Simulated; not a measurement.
## ZrCo₃B₂, a slab in vacuum

```yaml
crystal:
  lattice:
    - [12.93452, 0.00000, 0.00000]
    - [-0.06744, 3.04752, 0.00000]
    - [0.00000, 0.00000, 12.76431]
  atoms:
    - { symbol: Zr, position: [0.95825, 0.03898, 0.03023] }
    - { symbol: Zr, position: [0.59192, 0.02390, 0.15356] }
    - { symbol: Co, position: [0.24758, 0.52028, 0.07519] }
    - { symbol: Co, position: [0.92007, 0.42066, 0.21289] }
    - { symbol: Co, position: [0.44236, 0.46680, 0.01860] }
    - { symbol: Co, position: [0.09296, 0.49664, 0.16330] }
    - { symbol: Co, position: [0.75933, 0.52630, 0.09488] }
    - { symbol: Co, position: [0.39300, 0.49130, 0.21628] }
    - { symbol: B, position: [0.15960, 0.01092, 0.06259] }
    - { symbol: B, position: [0.80698, 0.02547, 0.19451] }
    - { symbol: B, position: [0.37767, 0.00134, 0.10449] }
    - { symbol: B, position: [0.02848, 0.98810, 0.23744] }
```

Level: LDA, no spin polarisation; 420 eV; 2×6×1 (shifted by 0.5, 0, 0 steps) mesh; fermi-dirac occupations (width 0.1 eV); the program, fixed geometry.

Problem. Is it stable against the elements?

Solution. 1.07 eV an atom against the elements' usual phases (free molecules for gases, crystals otherwise, with no correction for O₂ or N₂), so at this geometry it isn't bound against them. Relaxing would lower it.

Problem. Give the Bader charges.

Solution. Bader charges in e: Zr +0.98 to +1.03, Co -0.52 to -0.01, B -0.29 to -0.12. In the mean Zr gives up most and B takes most.

Problem. What happens at the Fermi level?

Solution. It is a metal, with about 18 states/eV a cell as the mean within 0.25 eV of the Fermi level, mostly Co d (66 %) and Zr d (17 %).

Problem. Which atom feels the largest force, and which way?

Solution. The largest is on Zr1: 2.87 eV/Å, components (-0.24, 0.03, 2.86). It makes 86° with the line to a nearest neighbour, B9 at 2.64 Å.

Origin: a slab in vacuum, so it need not be a known compound. Caveats: the exchange-correlation potential is rough where the density is thin; no spin polarisation, so a magnetic state may lie lower; the k mesh is coarse if the cell is a metal; atoms or cell far from equilibrium; stress is the mean over slab and vacuum.

Time and hardware: the run behind this (12 atoms in its input) took 1.8 min (wall time) on 2 threads (processor not recorded). The program was a development build.
